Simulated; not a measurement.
# HRu11: the cost of one run

Method: DFT PBE, scalar-relativistic, plane waves, PAW.

## Step 1: The starting structure

It takes space group P3m1 (No. 156, trigonal). Conventional cell: a = 2.706 Å, b = 2.706 Å, c = 38.810 Å, α = 90.00°, β = 90.00°, γ = 120.00°. Ru (site symmetry 3m) has 9 Ru at 2.65 to 2.71 Å as nearest neighbours. Ru (site symmetry 3m) is surrounded by 12 Ru at 2.65 to 2.71 Å. Only part of the 12 independent sites is listed.

Structure file:

```cif
data_structure
_symmetry_space_group_name_H-M 'P3m1'
_symmetry_Int_Tables_number 156
_cell_length_a 2.7060
_cell_length_b 2.7060
_cell_length_c 38.8100
_cell_angle_alpha 90.000
_cell_angle_beta 90.000
_cell_angle_gamma 120.000
_cell_volume 246.11
loop_
_atom_site_label
_atom_site_type_symbol
_atom_site_symmetry_multiplicity
_atom_site_Wyckoff_symbol
_atom_site_fract_x
_atom_site_fract_y
_atom_site_fract_z
_atom_site_occupancy
Ru1 Ru 1 a 0.00000 0.00000 0.77583 1
Ru2 Ru 1 c 0.66667 0.33333 0.72066 1
Ru3 Ru 1 a 0.00000 0.00000 0.66550 1
Ru4 Ru 1 c 0.66667 0.33333 0.61033 1
Ru5 Ru 1 a 0.00000 0.00000 0.55517 1
Ru6 Ru 1 c 0.66667 0.33333 0.50000 1
Ru7 Ru 1 a 0.00000 0.00000 0.44483 1
Ru8 Ru 1 c 0.66667 0.33333 0.38967 1
Ru9 Ru 1 a 0.00000 0.00000 0.33450 1
Ru10 Ru 1 c 0.66667 0.33333 0.27934 1
Ru11 Ru 1 a 0.00000 0.00000 0.22417 1
H1 H 1 b 0.33333 0.66667 0.19711 1
```

## Step 2: Relaxing the atoms: HRu11 slab, no spin

The input, input.yaml:

```yaml
crystal:
  lattice:
    - [2.706, 0.0, 0.0]
    - [1.353, 2.3434647426, 0.0]
    - [0.0, 0.0, 38.81]
  atoms:
    - { symbol: Ru, position: [0.0, 0.0, 0.2241690286] }
    - { symbol: Ru, position: [0.3333333333, 0.3333333333, 0.2793352229] }
    - { symbol: Ru, position: [0.0, 0.0, 0.3345014172] }
    - { symbol: Ru, position: [0.3333333333, 0.3333333333, 0.3896676114] }
    - { symbol: Ru, position: [0.0, 0.0, 0.4448338057] }
    - { symbol: Ru, position: [0.3333333333, 0.3333333333, 0.5] }
    - { symbol: Ru, position: [0.0, 0.0, 0.5551661943] }
    - { symbol: Ru, position: [0.3333333333, 0.3333333333, 0.6103323886] }
    - { symbol: Ru, position: [0.0, 0.0, 0.6654985828] }
    - { symbol: Ru, position: [0.3333333333, 0.3333333333, 0.7206647771] }
    - { symbol: Ru, position: [0.0, 0.0, 0.7758309714] }
    - { symbol: H, position: [0.6666666667, 0.6666666667, 0.8028858542] }
scf:
  occupations: { method: gaussian, width: 0.1 }
output:
  forces: true
  stress: false
  efg: {}
  write_density: true
  write_potential: true
  elf: true
  volumetric_format: npy
hamiltonian:
  xc: pbe
efield:
  axis: 3
  dipole_correction: true
kpoints:
  mp_grid: { grid: [16, 16, 1] }
relax:
  f_tol: 0.01
```

Command:

```console
$ dft run input.yaml --threads 8 --pin off --max-ram 24576MiB --backend cpu --events-out ev --progress --plain --runs-dir out
```

What time and memory should one allow on 8 threads of Intel Xeon Platinum 8259CL at 2.50GHz (Skylake/Cascade Lake), shared host?

About 54 s, with a peak of 1.9 GiB.
